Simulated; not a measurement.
**BaF2 (fluorite): the band gap by level of theory**

All numbers come from a plane-wave code. (Simulation; no magnetic order is allowed.)

BaF2 built on the fluorite prototype, relaxed with r2SCAN. It is cubic, Fm-3m (No. 225); a = 6.194 Å in the conventional setting, 19.81 Å³ an atom. Around Ba lie 8 F at 2.68 Å; around F lie 4 Ba at 2.68 Å.

```cif
data_structure
_symmetry_space_group_name_H-M 'Fm-3m'
_symmetry_Int_Tables_number 225
_cell_length_a 6.1943
_cell_length_b 6.1943
_cell_length_c 6.1943
_cell_angle_alpha 90.000
_cell_angle_beta 90.000
_cell_angle_gamma 90.000
_cell_volume 237.67
loop_
_atom_site_label
_atom_site_type_symbol
_atom_site_symmetry_multiplicity
_atom_site_Wyckoff_symbol
_atom_site_fract_x
_atom_site_fract_y
_atom_site_fract_z
_atom_site_occupancy
Ba1 Ba 4 a 0.00000 0.00000 0.00000 1
F1 F 8 c 0.25000 0.75000 0.75000 1
```

Relaxed lattice by functional, symmetry kept:

| functional | k mesh | a (Å) | volume (Å³/atom) |
| --- | --- | --- | --- |
| PBE | 6×6×6 | 6.245 | 20.30 |
| r2SCAN | 6×6×6 | 6.194 | 19.81 |

Band edges at fixed r2SCAN geometry:
```
                                    level  k mesh  gap (eV)      kind                  edges  least direct gap (eV)        rough cost
                                      PBE   8×8×8      6.84  indirect         K–Γ (0.40) → Γ                   6.94  1.8 core-seconds
                                  PBE+SOC   8×8×8      6.83  indirect         K–Γ (0.40) → Γ                   6.90    8 core-seconds
                                   r2SCAN   8×8×8      7.41  indirect         K–Γ (0.40) → Γ                   7.52  2.9 core-seconds
                                    HSE06   6×6×6      8.77  indirect         K–Γ (0.40) → Γ                   8.88   90 core-seconds
                                     PBE0   6×6×6      9.53  indirect         K–Γ (0.40) → Γ                   9.64  110 core-seconds
G0W0@PBE (177 empty bands, 120 eV, 4×4×4)   4×4×4      9.47         –  K–Γ (0.33) → Γ (mesh)                      –   15 core-seconds
```
PBE: smearing of 0.02 eV; the others have fixed occupations.
Wave cutoffs: 420 eV, 500 eV (r2SCAN).
Points off the special ones are mesh points or PBE's searched band edges, reused at the other levels.
The G0W0 gap is PBE's gap over the path plus the quasiparticle shift read on the mesh. The G0W0 figures hold for the stated bands, cutoff and mesh and aren't extrapolated.
Costs come from shared machines and give only the order; PBE's includes the band path.

HSE06 gives an indirect gap of 8.77 eV, from K–Γ (0.40 of the way from K) to Γ; the least direct gap is 8.88 eV at Γ. Spin-orbit coupling changes the PBE gap by -0.01 eV, to 6.83 eV; at Γ the threefold valence level splits into a fourfold and a twofold level 0.13 eV apart, the fourfold one on top.

r2SCAN covers 30 % of the step from PBE to HSE06, while HSE06 needs about 30 times r2SCAN's cost (on a coarser mesh). Spin-orbit coupling moves the least or the direct gap by up to 0.04 eV, so it can be left out where a tenth of an eV counts. All these functionals give a gap of the same kind, indirect.

r2SCAN (ground state on 6×6×6): ε∞: 2.27 in all directions. Born charges, averaged over directions: Ba +2.58, F -1.29 e.

Only the levels marked +SOC include spin-orbit coupling.

The meshes of the hybrids are coarse, so their gaps aren't converged to the digits shown.
